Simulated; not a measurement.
**Calculated electric field gradients for K3HS2O8**

The cell is a measured structure from the Crystallography Open Database (COD), its atoms then relaxed with PBE in this cell.

Space group C2/c (No. 15); a = 14.7008, b = 5.6810, c = 9.7776 Å, β = 103.05°.

| site | Wyckoff | site symmetry | x | y | z |
| --- | --- | --- | --- | --- | --- |
| K1 | 4e | 2 | 0.5000 | 0.7481 | 0.7500 |
| K3 | 8f | 1 | 0.3082 | 0.2704 | 0.8480 |
| H | 4b | -1 | 0.5000 | 0.0000 | 0.5000 |
| S | 8f | 1 | 0.3835 | 0.2249 | 0.5371 |
| O13 | 8f | 1 | 0.3450 | 0.0182 | 0.5975 |
| O17 | 8f | 1 | 0.8707 | 0.9462 | 0.6095 |
| O21 | 8f | 1 | 0.3466 | 0.2402 | 0.3830 |
| O25 | 8f | 1 | 0.4908 | 0.1828 | 0.5603 |

One atom of each set is listed; the run and its k-mesh use a cell of 28 atoms with edges of 7.88, 7.88, 9.78 Å.

Level of theory: DFT, r2SCAN, plane waves and PAW, scalar-relativistic, 500 eV cutoff, Γ-centred 4×4×2 k-points, Fermi–Dirac smearing 0.02 eV.

V_zz is the principal component of the electric field gradient with the largest magnitude, η = (V_xx − V_yy)/V_zz and C_Q = eQV_zz/h.

³⁹K: I = 3/2, Q = 60.30 mb; ²H: I = 1, Q = 2.858 mb; ³³S: I = 3/2, Q = -69.40 mb; ¹⁷O: I = 5/2, Q = -25.58 mb. Nuclear quadrupole moments: year-2017 set (Pyykkö).

Question: Give the quadrupolar parameters of the distinct sites.

Answer: 

| site | atoms | first shell | V_zz (10²¹ V/m²) | η | C_Q (MHz) |
| --- | --- | --- | --- | --- | --- |
| K1 | 2 | 10 O at 2.69–3.09 Å | -2.04 | 0.29 | -2.98 |
| K3 | 4 | 10 O at 2.81–3.31 Å; also 2 K at 3.63 Å | 0.78 | 0.28 | 1.14 |
| H | 2 | 2 O at 1.22 Å, angle 180° | -0.29 | 0.61 | -0.020 |
| S | 4 | 4 O at 1.48–1.56 Å | 3.41 | 0.15 | -5.71 |
| O13 | 4 | 1 S at 1.48 Å; also 4 K at 2.81–2.99 Å | 13.63 | 0.05 | -8.43 |
| O17 | 4 | 1 S at 1.48 Å; also 4 K at 2.69–3.31 Å | 13.56 | 0.04 | -8.39 |
| O21 | 4 | 1 S at 1.48 Å; also 4 K at 2.82–2.96 Å | 13.67 | 0.04 | -8.46 |
| O25 | 4 | 1 H at 1.22 Å, 1 S at 1.56 Å, angle 106°; also 3 K at 2.93–3.09 Å | 13.96 | 0.58 | -8.64 |

At O13, O17 and O21 V_zz points along its bond to S (within 1°) in each case. At O25 V_zz points along the longer of its two bonds, to S (within 10°).

The largest force is 0.7 eV/Å, so the atoms aren't at the calculated equilibrium and relaxing them would move these values.

The run took 2.3 min of wall time (2.3 min of CPU time) and 2 GiB at its peak, on 1 thread of Arm Neoverse V2 (aarch64; 8 cores open to the job, memory cap 3.0 GiB, no GPU), a shared host with a load of 0.6 a core.
